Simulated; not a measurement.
The calculation used DFT PBE, scalar-relativistic, plane waves, PAW. Several structures of SbAu₃S₃ were relaxed, and the powder pattern of one of them was computed from 10° to 70° in 2θ (λ = 1.5406 Å; lines under 1 % are left out).

Cu Kα1 powder pattern (kinematic, no thermal factors).
| 2θ (°) | relative intensity |
| --- | --- |
| 15.84 | 8 |
| 17.37 | 7 |
| 23.59 | 20 |
| 24.66 | 3 |
| 29.44 | 100 |
| 31.98 | 24 |
| 35.16 | 71 |
| 36.62 | 23 |
| 38.77 | 4 |
| 39.47 | 2 |
| 40.80 | 16 |
| 42.78 | 9 |
| 48.26 | 30 |
| 48.82 | 2 |
| 50.57 | 25 |
| 51.67 | 17 |
| 52.21 | 5 |
| 53.33 | 2 |
| 55.44 | 10 |
| 56.52 | 2 |
| 59.60 | 29 |
| 61.10 | 15 |
| 61.58 | 5 |
| 64.04 | 4 |
| 64.51 | 5 |
| 66.87 | 4 |
| 66.91 | 7 |
| 68.34 | 2 |

**Question.** Which structure gives it?
A.

Space group P4mm (No. 99). a = 5.101 Å, b = 5.101 Å, c = 5.592 Å, α = 90.00°, β = 90.00°, γ = 90.00°
```csv
atom,site,symmetry,x,y,z
Sb,1a,4mm,0.0000,0.0000,0.0891
S,2c,2mm.,0.5000,0.0000,0.3137
S,1b,4mm,0.5000,0.5000,0.8045
Au,1b,4mm,0.5000,0.5000,0.3067
Au,2c,2mm.,0.5000,0.0000,0.7866
```

B.

Space group Amm2 (No. 38). a = 5.438 Å, b = 7.218 Å, c = 8.273 Å, α = 90.00°, β = 90.00°, γ = 90.00°
| atom | site | symmetry | x | y | z |
| --- | --- | --- | --- | --- | --- |
| Sb | 2a | mm2 | 0.0000 | 0.5000 | 0.3705 |
| S | 4e | m.. | 0.5000 | 0.7406 | 0.1657 |
| S | 2b | mm2 | 0.5000 | 0.5000 | 0.2975 |
| Au | 2a | mm2 | 0.0000 | 0.5000 | 0.9164 |
| Au | 4d | m.. | 0.0000 | 0.7800 | 0.1427 |

C.

Space group P6/mmm (No. 191). a = 5.773 Å, b = 5.773 Å, c = 5.078 Å, α = 90.00°, β = 90.00°, γ = 120.00°
```tsv
atom	site	symmetry	x	y	z
Sb	1a	6/mmm	0.0000	0.0000	0.0000
S	3g	mmm	0.5000	0.0000	0.5000
Au	3f	mmm	0.5000	0.0000	0.0000
```

D.

Space group Pm (No. 6). a = 5.546 Å, b = 5.394 Å, c = 5.616 Å, α = 90.00°, β = 106.57°, γ = 90.00°
| atom | site | symmetry | x | y | z |
| --- | --- | --- | --- | --- | --- |
| Sb | 1b | m | 0.0836 | 0.5000 | 0.8163 |
| S | 1a | m | 0.1366 | 0.0000 | 0.3873 |
| S | 1a | m | 0.5502 | 0.0000 | 0.9731 |
| S | 1a | m | 0.1812 | 0.0000 | 0.7639 |
| Au | 1b | m | 0.6268 | 0.5000 | 0.4706 |
| Au | 1b | m | 0.1102 | 0.5000 | 0.3191 |
| Au | 1b | m | 0.6104 | 0.5000 | 0.9708 |

**Answer.** A. Its strongest line, at 2θ = 29.44°, has d = λ/(2 sin θ) = 3.031 Å and is the (1 1 1) reflection of the conventional P4mm cell with a = 5.101 Å, c = 5.592 Å. The others have their strongest lines at 16.3° (B); 17.5° (C); 16.4° (D).

The cells needn't be stable.
